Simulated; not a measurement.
**Polymorphs of TiAsS3**

Computed with an electronic-structure code, DFT PBE, scalar-relativistic, plane waves, PAW. All cells share a 420 eV cutoff and Γ-centred k meshes spaced at most about 0.3 Å⁻¹ (about 0.25 or finer for metals, 2π included). Spin is collinear in cells that carry moments; the others ran without spin or lost their moments.

Energies over the elements count from the elements' standard structures at the same level, with no fitted energy shifts.

All energies are static (0 K, no zero-point motion). The comparison covers the computed candidates alone. Weakly bound directions are ill-defined at this level, which has no dispersion term (C2/m, R-3 at 22.6 Å³/atom, R-3 at 23.1 Å³/atom, P4mm), and this can change margins and order among such cells. Kohn–Sham gaps at this level usually fall short of measured ones. In P4mm an odd number of electrons in the primitive cell allows no gap without spin; a larger cell or a magnetic state could open one. The reference forms of As and S are held partly by dispersion forces, which this level lacks. The magnetic state reached may not be the lowest.

Invented guesses were relaxed alike, and ends that match in structure, energy and magnetic state were merged. ΔE counts from the first row. Coordination counts S atoms around As and Ti (those within 1.25 times the shortest such distance or 1.15 times the sum of covalent radii, 1.27 where that leaves under three; a plus sign parts nearer from farther groups; the shortest distance is added where it exceeds 1.18 times the sum of covalent radii). The ends were matched against large subsets of the Crystallography Open Database and the Materials Project, so a missing match doesn't prove that a structure is unreported.

```
#                         reached from               type and space group  atoms  Å³/atom            coordination  ΔE (meV/atom)  gap on mesh (eV)                                            moments  in databases
1  a cell proposed by chemical analogy                      C2/m (No. 12)     10     24.5            Ti 2+4, As 2              0              0.61                                               none      no match
2  a cell proposed by chemical analogy                      R-3 (No. 148)     10     22.6              Ti 6, As 3             25              0.00                                               none      no match
3  a cell proposed by chemical analogy                      R-3 (No. 148)     10     23.1              Ti 6, As 3             49              0.34                                               none      no match
4                   CoBiO3 type (P4mm)                      P4mm (No. 99)      5     25.1            Ti 1+4, As 4            190              0.00                                               none      no match
5                  Sc3BPb type (Pm-3m)  cubic perovskite, Pm-3m (No. 221)      5     20.5  Ti 6, As 12 from 3.3 Å            640              0.00                                               none      no match
6                  HoRh3C type (Pm-3m)  cubic perovskite, Pm-3m (No. 221)      5     20.6  Ti 12 from 3.3 Å, As 6           1031              0.00  parallel, 1.6 μB, with smaller opposite ones on S      no match
```

The lowest: Space group C2/m (No. 12), monoclinic, a = 7.144 Å, b = 10.478 Å, c = 7.125 Å, β = 113.1°. Around Ti lie 2 S at 2.30 Å and 4 S at 2.53–2.59 Å; As is surrounded by 2 S at 2.29 Å and 1 As at 2.52 Å; around S on a site of symmetry 1 lie 1 As at 2.29 Å and 2 Ti at 2.53–2.59 Å; S on a site of symmetry m has 2 Ti at 2.30 Å. Its energy over the elements is −0.719 eV/atom. It lies below the elements, which doesn't yet make it stable against other compounds or structures. An observed structure of this formula, if there is one, may be missing.

```
Ti As S
1.0
     3.57184   -5.23901    0.00000
     3.57184    5.23901    0.00000
    -2.79081    0.00000    6.55538
Ti As S
2 2 6
Direct
  0.34758 0.65242 0.00000
  0.65242 0.34758 0.00000
  0.08553 0.08553 0.19197
  0.91447 0.91447 0.80803
  0.44901 0.09227 0.19317
  0.09227 0.44901 0.19317
  0.67078 0.67078 0.23745
  0.55099 0.90773 0.80683
  0.90773 0.55099 0.80683
  0.32922 0.32922 0.76255
```

The second: Space group R-3 (No. 148), trigonal, a = 6.117 Å, c = 20.895 Å. Ti is surrounded by 6 S at 2.44–2.45 Å; As has 3 S at 2.32 Å; around S lie 1 As at 2.32 Å and 2 Ti at 2.44–2.45 Å. Counting S atoms around As and Ti, the first has Ti 2+4, As 2 and the second has Ti 6, As 3. The first holds As–As pairs (shortest 2.52 Å); in the second the shortest As–As distance is 4.24 Å. Cells relaxed within their symmetry can be saddle points. Some types were kept out of the candidates beforehand, so the set may lack a known form.
